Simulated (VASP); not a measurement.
# BeTe (Cmmm) in VASP: reference runs, part 2 of 2

VASP 6.6.1. The steps go on from the part before.

## 3. Single point, PBE (atoms moved at random, drawn with an rms of 0.05 Å)

File INCAR:

```
PREC = Accurate
ENCUT = 520
EDIFF = 1E-7
ISMEAR = -1
SIGMA = 0.05
LREAL = False
LASPH = True
NELM = 60
ALGO = Normal
ISIF = 2
LWAVE = False
LCHARG = True
GGA = PE
LELF = True
LVHAR = True
NBANDS = 11
```

File KPOINTS:

```
regular mesh
0
Gamma
  8 8 8
```

File POSCAR:

```
BeTe
1.0
    1.7870000000     -4.7974500000      0.0000000000
    1.7870000000      4.7974500000      0.0000000000
    0.0000000000      0.0000000000      3.5691500000
Be Te
1 1
Direct
    0.4916240000      0.4906420000      0.5045800000
    0.0069820000      0.0004590000     -0.0036410000
```

Potentials or basis: VASP PAW PBE potentials, release 64 (Be, Te).

Run with:

```
> cat potpaw_PBE.64/Be/POTCAR potpaw_PBE.64/Te/POTCAR > POTCAR
> mpirun -np 1 vasp_std > vasp.out
```

OUTCAR:

```text
PREC = Accurate
   ENCUT = 520
   EDIFF = 1E-7
   ISMEAR = -1
   LREAL = False
   LASPH = True
   NELM = 60
   ISIF = 2
   GGA = PE

 ion  position               nearest neighbor table
   1  0.492  0.491  0.505-   2 2.47   2 2.52   2 2.54   2 2.58
   2  0.007  0.000  0.996-   1 2.47   1 2.52   1 2.54   1 2.58

  LATTYP: Found a base centered orthorhombic cell.
 ALAT       =     3.5740000000
 B/A-ratio  =     2.6846390599
 C/A-ratio  =     0.9986429771

  Lattice vectors:

 A1 = (   1.7870000000,  -4.7974500000,   0.0000000000)
 A2 = (   1.7870000000,   4.7974500000,   0.0000000000)
 A3 = (   0.0000000000,   0.0000000000,   3.5691500000)

Analysis of symmetry for initial positions (statically):
=====================================================================
 Subroutine PRICEL returns:
 Original cell was already a primitive cell.

 Routine SETGRP: Setting up the symmetry group for a
 base centered orthorhombic supercell.

 Subroutine GETGRP returns: Found  1 space group operations
 (whereof  1 operations were pure point group operations)
 out of a pool of  8 trial point group operations.

The static configuration has the point symmetry C_1 .

Analysis of symmetry for dynamics (positions and initial velocities):
=====================================================================
 Subroutine PRICEL returns:
 Original cell was already a primitive cell.

 Routine SETGRP: Setting up the symmetry group for a
 base centered orthorhombic supercell.

 Subroutine GETGRP returns: Found  1 space group operations
 (whereof  1 operations were pure point group operations)
 out of a pool of  8 trial point group operations.

The dynamic configuration has the point symmetry C_1 .

 Subroutine INISYM returns: Found  1 space group operations
 (whereof  1 operations are pure point group operations),
 and found     1 'primitive' translations

----------------------------------------------------------------------------------------

                                     Primitive cell

  volume of cell :      61.1970

  direct lattice vectors                    reciprocal lattice vectors
     1.787000000 -4.797450000  0.000000000     0.279798545 -0.104222035  0.000000000
     1.787000000  4.797450000  0.000000000     0.279798545  0.104222035  0.000000000
     0.000000000  0.000000000  3.569150000     0.000000000  0.000000000  0.280178754

  length of vectors
     5.119462423  5.119462423  3.569150000     0.298579065  0.298579065  0.280178754

  position of ions in fractional coordinates (direct lattice)
     0.491624000  0.490642000  0.504580000
     0.006982000  0.000459000  0.996359000

  ion indices of the primitive-cell ions
   primitive index   ion index
                 1           1
                 2           2

----------------------------------------------------------------------------------------

 KPOINTS: regular mesh

Automatic generation of k-mesh.
 Grid dimensions read from file:
 generate k-points for:    8    8    8

 Generating k-lattice:

  Cartesian coordinates                     Fractional coordinates (reciprocal lattice)
     0.034974818 -0.013027754  0.000000000     0.125000000  0.000000000  0.000000000
     0.034974818  0.013027754  0.000000000     0.000000000  0.125000000  0.000000000
     0.000000000  0.000000000  0.035022344     0.000000000  0.000000000  0.125000000
[... 40 lines left out ...]
   number of dos      NEDOS =    301   number of ions     NIONS =      2
   total plane-waves  NPLWV =  44800
   dimension x,y,z NGX =    40 NGY =   40 NGZ =   28
   dimension x,y,z NGXF=    80 NGYF=   80 NGZF=   56
   ions per type =               1   1
   NGX,Y,Z   is equivalent  to a cutoff of  12.99, 12.99, 13.04 a.u.
   NGXF,Y,Z  is equivalent  to a cutoff of  25.98, 25.98, 26.08 a.u.
 SYSTEM =  unknown system
   PREC   = accura    normal or accurate (medium, high low for compatibility)
   ISTART =      0    job   : 0-new  1-cont  2-samecut
   ICHARG =      2    charge: 1-file 2-atom 10-const
   ISPIN  =      1    spin polarized calculation?
   LNONCOLLINEAR =      F non collinear calculations
   LSORBIT =      F    spin-orbit coupling
   LASPH  =      T    aspherical Exc in radial PAW
   ENCUT  =  520.0 eV  38.22 Ry    6.18 a.u.   9.52  9.52  6.64*2*pi/ulx,y,z
   NELM   =     60;   NELMIN=  2; NELMDL= -5     # of ELM steps
   EDIFF  = 0.1E-06   stopping-criterion for ELM
   LREAL  =      F    real-space projection
   EDIFFG = 0.1E-05   stopping-criterion for IOM
   NSW    =      0    number of steps for IOM
   IBRION =     -1    ionic relax: 0-MD 1-quasi-New 2-CG
   NFREE  =      0    steps in history (QN), initial steepest desc. (CG)
   ISIF   =      2    stress and relaxation
   ISYM   =      2    0-nonsym 1-usesym 2-fastsym
   POTIM  = 0.5000    time-step for ionic-motion
   TEBEG  =    0.0;   TEEND  =   0.0 temperature during run
   PSTRESS=    0.0 pullay stress
   NELECT =       8.0000    total number of electrons
   NUPDOWN=      -1.0000    fix difference up-down
   EMIN   =  10.00;   EMAX   =-10.00  energy-range for DOS
   EFERMI =   0.00;   METHOD = LEGACY
   ISMEAR =    -1;   SIGMA  =   0.05  broadening in eV -4-tet -1-fermi 0-gaus
   EFERMI_NEDOS =   21; number of points for ismear=-14 and -15
   IALGO  =     38    algorithm
   IMIX   =      4    mixing-type and parameters
     AMIX     =   0.40;   BMIX     =  1.00
     AMIX_MAG =   1.60;   BMIX_MAG =  1.00
  volume/ion in A,a.u.               =      30.60       206.49
  Fermi-wavevector in a.u.,A,eV,Ry     =   0.830861  1.570099  9.392503  0.690330
  Thomas-Fermi vector in A             =   1.943650
   LORBIT       =      0    0 simple, 1 ext, 2 COOP (PROOUT), +10 PAW based schemes
   GGA     = PE    functional components
   LHFCALC =     F    Hartree Fock is set to
   AEXX    =    0.0000 exact exchange contribution
   IVDW    =     0    specifies the selected vdW correction
   LEPSILON=     F    determine dielectric tensor
   LRPA    =     F    only Hartree local field effects (RPA)
 non-spin polarized calculation
  energy-cutoff  :      520.00
  volume of cell :       61.20
 maximum number of plane-waves:      1671
 NGX is ok and might be reduce to    40
   NGX = 19   NGY = 19   NGZ = 13

 number of electron       8.0000000 magnetization

 Free energy of the ion-electron system (eV)
  ---------------------------------------------------
  ext. energy  EPLUGINS =         0.00000000
  ---------------------------------------------------
  free energy    TOTEN  =        -6.12032477 eV

  energy without entropy =       -6.11506067  energy(sigma->0) =       -6.11769272

 E-fermi :   2.5578     XC(G=0):  -7.5620

 val. band max:        2.4901373223   @ k =   0.1250   0.2500   0.5000
 cond. band min:       2.5770341271   @ k =  -0.2500  -0.3750  -0.3750
 fundamental gap:      0.0868968048
 Fermi energy:         2.5578408328

 k-point     1 :       0.0000    0.0000    0.0000
  band No.  band energies     occupation
      1      -9.5285      2.00000
      2       0.1716      2.00000
      3       1.2975      2.00000
      4       1.3293      2.00000
      5       4.7034      0.00000
      6       6.1989      0.00000
      7       7.7031      0.00000
      8       8.4301      0.00000
      9      11.8103      0.00000
     10      11.8301      0.00000
     11      12.4957      0.00000
[... 309 lines left out ...]
 k-point    24 :       0.2500    0.3750    0.0000
  band No.  band energies     occupation
      1      -8.5562      2.00000
      2      -2.8632      2.00000
      3       0.5976      2.00000
      4       2.9239      0.00132
      5       5.1667      0.00000
      6       6.6079      0.00000
      7       6.8172      0.00000
      8       9.3837      0.00000
      9      10.3887      0.00000
     10      11.5967      0.00000
     11      13.3600      0.00000

 [... further k-points ...]

------------------------ aborting loop because EDIFF is reached ----------------------------------------

  FORCE on cell =-STRESS in cart. coord.  units (eV):
  Direction    XX          YY          ZZ          XY          YZ          ZX
  --------------------------------------------------------------------------------------
  -------------------------------------------------------------------------------------
  Total        0.0678576     -0.0017109      0.0957420      0.0024078     -0.0018720     -0.0524752
  in kB        1.7765581     -0.0447925      2.5065897      0.0630388     -0.0490107     -1.3738349
  external PRESSURE =       1.4127851 kB  Pullay stress =       0.0000000 kB

 VOLUME and BASIS-vectors are now :
 -----------------------------------------------------------------------------
  energy-cutoff  :      520.00
  volume of cell :       61.20
      direct lattice vectors                 reciprocal lattice vectors
     1.787000000 -4.797450000  0.000000000     0.279798545 -0.104222035  0.000000000
     1.787000000  4.797450000  0.000000000     0.279798545  0.104222035  0.000000000
     0.000000000  0.000000000  3.569150000     0.000000000  0.000000000  0.280178754

 POSITION                                       TOTAL-FORCE (eV/Angst)
 -----------------------------------------------------------------------------------
      1.75531     -0.00471      1.80092         0.095462     -0.009578     -0.062581
      0.01330     -0.03129      3.55615        -0.095462      0.009578      0.062581
 -----------------------------------------------------------------------------------
    total drift:                               -0.000009     -0.000008      0.000054

  FREE ENERGIE OF THE ION-ELECTRON SYSTEM (eV)
  ---------------------------------------------------
  free  energy   TOTEN  =        -6.1203247721 eV

  energy  without entropy=       -6.1150606683  energy(sigma->0) =       -6.11769272
```

OSZICAR:

```text
N       E                     dE             d eps       ncg     rms          rms(c)
DAV:   1     0.159889634413E+02    0.15989E+02   -0.28189E+03  5720   0.540E+02
DAV:   2    -0.508006886514E+01   -0.21069E+02   -0.19890E+02  7504   0.837E+01
DAV:   3    -0.614813831280E+01   -0.10681E+01   -0.10567E+01  7463   0.176E+01
DAV:   4    -0.616111456465E+01   -0.12976E-01   -0.12973E-01  7213   0.230E+00
DAV:   5    -0.616133535603E+01   -0.22079E-03   -0.22079E-03  7416   0.296E-01    0.483E+00
DAV:   6    -0.612726710699E+01    0.34068E-01   -0.33865E-02  6553   0.690E-01    0.297E+00
DAV:   7    -0.611879050552E+01    0.84766E-02   -0.46969E-02  6675   0.907E-01    0.202E-01
DAV:   8    -0.611966276499E+01   -0.87226E-03   -0.16844E-03  6554   0.217E-01    0.139E-01
DAV:   9    -0.612017718740E+01   -0.51442E-03   -0.41878E-04  6415   0.101E-01    0.572E-02
DAV:  10    -0.612028282461E+01   -0.10564E-03   -0.71542E-05  6767   0.408E-02    0.264E-02
DAV:  11    -0.612032335365E+01   -0.40529E-04   -0.57748E-05  6182   0.352E-02    0.585E-03
DAV:  12    -0.612032412333E+01   -0.76968E-06   -0.93472E-07  7282   0.570E-03    0.285E-03
DAV:  13    -0.612032462143E+01   -0.49810E-06   -0.66243E-07  6254   0.407E-03    0.214E-03
DAV:  14    -0.612032473569E+01   -0.11426E-06   -0.13690E-08  6656   0.727E-04    0.731E-04
DAV:  15    -0.612032477206E+01   -0.36377E-07   -0.46917E-09  3670   0.378E-04
   1 F= -.61203248E+01 E0= -.61176927E+01  d E =-.526410E-02
```

It took 2.2 min on 1 thread of AMD EPYC 9R45 (Zen 5), shared host; peak memory 0.31 GiB.

Results:

```
Free energy            : -6.1203 eV
Pressure               : 0.1 GPa
Largest force          : 0.115 eV/Å
Band gap on the k mesh : none (metal or under the smearing width)
```

Forces in eV/Å, atoms in the order of the input:
```
Be   0.095 -0.010 -0.063
Te  -0.095  0.010  0.063
```
